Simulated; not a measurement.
Ga3BSb4 as one 8-atom ordering (Cm) on the zincblende lattice, relaxed with r2SCAN. It is monoclinic, Cm (No. 8); conventional cell a = 13.863 Å, b = 4.173 Å, c = 7.265 Å, β = 99.7°, 25.89 Å³ an atom. B is surrounded by 4 Sb at 2.29–2.45 Å; Ga is surrounded by 4 Sb at 2.64–2.72 Å; Ga is surrounded by 4 Sb at 2.59–2.65 Å; Ga is surrounded by 4 Sb at 2.59–2.64 Å; Sb is surrounded by 2 B at 2.45 Å and 2 Ga at 2.64–2.72 Å; Sb is surrounded by 1 B at 2.33 Å and 3 Ga at 2.65–2.66 Å; Sb is surrounded by 1 B at 2.29 Å and 3 Ga at 2.60–2.61 Å; Sb is surrounded by 4 Ga at 2.59–2.64 Å.

3 runs of the program on this cell differ in the functional (and in the settings that go with it). Levels are in eV from each run's valence top; v1 is the last filled band, c1 the first empty one.

Run A, mean stress -0.2 GPa (compression positive):

| point | v5 | v3 | v1 | c1 | c2 | c3 |
| --- | --- | --- | --- | --- | --- | --- |
| Γ | -1.66 | -0.31 | 0.00 | 0.43 | 1.42 | 1.72 |
| C | -3.77 | -2.70 | -1.77 | 1.87 | 2.07 | 2.45 |
| Y₂ | -1.63 | -0.88 | -0.66 | 0.56 | 1.14 | 1.23 |

Run B, mean stress 0.0 GPa (compression positive):

| point | v5 | v3 | v1 | c1 | c2 | c3 |
| --- | --- | --- | --- | --- | --- | --- |
| Γ | -1.63 | -0.32 | 0.00 | 0.05 | 1.02 | 1.34 |
| C | -3.64 | -2.62 | -1.74 | 1.52 | 1.71 | 2.06 |
| Y₂ | -1.60 | -0.87 | -0.66 | 0.16 | 0.79 | 0.89 |

Run C, mean stress +1.8 GPa (compression positive):

| point | v5 | v3 | v1 | c1 | c2 | c3 |
| --- | --- | --- | --- | --- | --- | --- |
| Γ | -1.54 | -0.31 | -0.07 | 0.01 | 0.65 | 1.11 |
| C | -3.50 | -2.50 | -1.65 | 1.31 | 1.50 | 1.81 |
| Y₂ | -1.52 | -0.80 | -0.61 | 0.03 | 0.51 | 0.68 |

Q: Match the runs to PBE, r2SCAN, HSE06.

A: A is HSE06, B is r2SCAN, C is PBE. In order of the gap: PBE 0, r2SCAN 0.05, HSE06 0.43 eV.

Note: simulated data, non-magnetic, for a generated structure that need not be the stable one.

Spin-orbit coupling is left out, which matters wherever the heavy atoms make up the band edges.

The program warns that its thresholds are loose for a hybrid's stress.

Gaps or overlaps of about a tenth of an eV are at the limit of these meshes: between the points read a gap can be smaller or closed.

The meshes of the hybrids are coarse, so their gaps aren't converged to the digits shown.

Wall times with 8 atoms in the input: PBE band structure, 43 s; r2SCAN single point, 72 s; PBE relaxation, 2.5 min; r2SCAN relaxation, 4.6 min; HSE06 single point, 12 min. They ran on 4 threads of Intel Xeon at 2.5 GHz (Skylake/Cascade Lake). Launch command: `dft run input.yaml --threads 4 --pin off --max-ram 6451MiB --backend cpu --events-out ev --progress --plain --runs-dir out`. Each time covers all that its run computed. The hosts were shared, and the program was a development build.
